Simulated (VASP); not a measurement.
Input of a VASP 6.6.1 run:

The input INCAR:

```
SYSTEM = Cd2TeSe
PREC     = Accurate       ! precision mode
ENCUT    = 520            ! plane-wave cutoff, eV
EDIFF    = 1E-6           ! SCF threshold, eV
ISMEAR   = -1             ! smearing method
SIGMA    = 0.02           ! smearing width, eV
LREAL    = .False.        ! projectors in reciprocal space
LASPH    = .True.         ! aspherical terms in the spheres
NELM     = 100            ! most SCF steps
ALGO     = Normal         ! electronic algorithm
ISIF     = 2              ! what is computed and relaxed
LWAVE    = .False.        ! write WAVECAR
LCHARG   = .False.        ! write CHGCAR
GGA      = PE             ! functional
NBANDS   = 26             ! bands
```

File KPOINTS:

```
Automatic mesh
0
Gamma
  6 6 6
  0 0 0
```

The input POSCAR:

```
Cd2TeSe
1.0
    2.0919432806      1.2077840162      6.9100106127
   -2.0919432806      1.2077840162      6.9100106127
    0.0000000000     -2.4155680324      6.9100106127
Se Te Cd
1 1 2
Direct
    1.0000000000      0.0000000000      0.0000000000
    0.5000000000      0.5000000000      0.5000000000
    0.2556133340      0.2556133340      0.2556133340
    0.7443866660      0.7443866660      0.7443866660
```

Potentials or basis: VASP PAW PBE potentials, release 64 (Se, Te, Cd).

The run is started by

```sh
$ cat potpaw_PBE.64/Se/POTCAR potpaw_PBE.64/Te/POTCAR potpaw_PBE.64/Cd/POTCAR > POTCAR
$ mpirun -np 1 vasp_std > vasp.out
```

Q: Predict the pressure.

A: 0.2 GPa.

Q: Estimate the largest force.

A: 0.003 eV/Å.

Q: Predict the band gap on the k mesh.

A: None (metal or under the smearing width).

Forces in eV/Å, atoms in the order of the input:
```
Se   0.000  0.000  0.000
Te   0.000  0.000  0.000
Cd   0.000  0.000 -0.003
Cd   0.000  0.000  0.003
```

The run has no spin-orbit coupling, so splittings on Te are missing.

Cost: the PBE single point behind this (4 atoms in its input) took 1.7 min of wall time on one MPI rank of Intel Xeon 6975P-C (Granite Rapids). The host was shared with other jobs, which can slow a run.
